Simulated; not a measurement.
Theory: DFT PBE, scalar-relativistic, plane waves, PAW, and for the lanthanide a 4f-in-core norm-conserving potential. All cells share a 630 eV cutoff and Γ-centred k meshes spaced about 0.3 Å⁻¹ or finer (0.25 for metals, 2π included). No spin polarisation in the final relaxations.

All energies are static (0 K, no zero-point motion). All come from trial cells, and lower structures may exist.

Question: Which of these relaxed structures of DyAs4Os is the lowest in energy?
A.

```
Dy As Os
1.0
    -2.37118    2.37118    5.47934
     2.37118   -2.37118    5.47934
     2.37118    2.37118   -5.47934
Dy As Os
1 4 1
Direct
  0.50000 0.50000 0.00000
  0.86523 0.36523 0.50000
  0.63477 0.13477 0.50000
  0.13477 0.63477 0.50000
  0.36523 0.86523 0.50000
  0.00000 0.00000 0.00000
```

B.

```
Dy As Os
1.0
     2.73161   -3.35390    0.00000
     2.73161    3.35390    0.00000
     0.00000    0.00000    6.95764
Dy As Os
1 4 1
Cartesian
  0.0000 0.0000 0.0000
  1.3658 1.6770 2.0296
  1.3658 -1.6770 4.9281
  1.3658 1.6770 4.9281
  1.3658 -1.6770 2.0296
  0.0000 0.0000 3.4788
```

C.

```
Dy As Os
1.0
     4.09288    0.00000    0.00000
     0.00000    4.09288    0.00000
     0.00000    0.00000    7.55222
Dy As Os
1 4 1
Direct
  0.00000 0.00000 0.00000
  0.50000 0.00000 0.70956
  0.00000 0.50000 0.29044
  0.50000 0.00000 0.29044
  0.00000 0.50000 0.70956
  0.50000 0.50000 0.50000
```

Answer: C. It has space group P4/mmm (No. 123); the next, B, with space group Cmmm (No. 65), lies 102 meV/atom higher. Counting As atoms around Dy and Os (those within 1.25 times the shortest such distance or 1.15 times the sum of covalent radii), the lowest and the next both have Dy 8, Os 8.

These runs have no spin–orbit coupling, which can matter for Os. Cells relaxed within their symmetry can be saddle points. Some types were kept out of the candidates beforehand, so the set may lack a known form.

The lanthanide is trivalent by construction, without f bands, f moments or other valences.

Cost: 6 of the runs behind this (PBE cell relaxation; inputs of 6 atoms) took 66 s to 6 min of wall time each (median 2.2 min), on one thread of Arm Neoverse V2. Launch command: `dft run input.yaml --threads 1 --pin off --max-ram 2816MiB --backend cpu --events-out ev --progress --plain --runs-dir out`. The hosts were shared, and the program was a development build.
